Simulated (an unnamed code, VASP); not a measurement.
**Mn in VASP and in the unnamed code**

```
CELL_PARAMETERS angstrom
0.00000 2.50824 2.50824
2.50824 0.00000 2.50824
2.50824 2.50824 0.00000
ATOMIC_POSITIONS crystal
Mn 0.12500 0.12500 0.12500
Mn 0.87500 0.87500 0.87500
```

Alike in both runs: functional BLYP; k mesh 11 × 11 × 11; occupations fermi-dirac, width 0.1 eV; no spin polarisation.

The unnamed code relaxed the structure, and its values are those at the end. VASP's run is a single point on that final structure, the one shown.

|  | VASP | unnamed code |
| --- | --- | --- |
| version | VASP 6.6.1 | unnamed code |
| potentials or method | VASP PAW PBE potentials, release 64 (Mn_pv) | plane waves (420 eV) with PAW, scalar-relativistic |
| plane-wave cutoff (eV) | 520 | 420 |
| valence electrons in the cell | 26 | 30 |

```csv
,VASP,unnamed code,unnamed code less VASP
pressure (GPa),0.5,0.0,-0.54
```

The two sets of potentials don't hold the same shells in valence.

Caveats: the PAW data sets were made with another functional, which shifts forces and pressure a little (VASP); the run has no spin polarisation. Spin polarisation is off, so any magnetic state and its effect on volume and gap are missing.
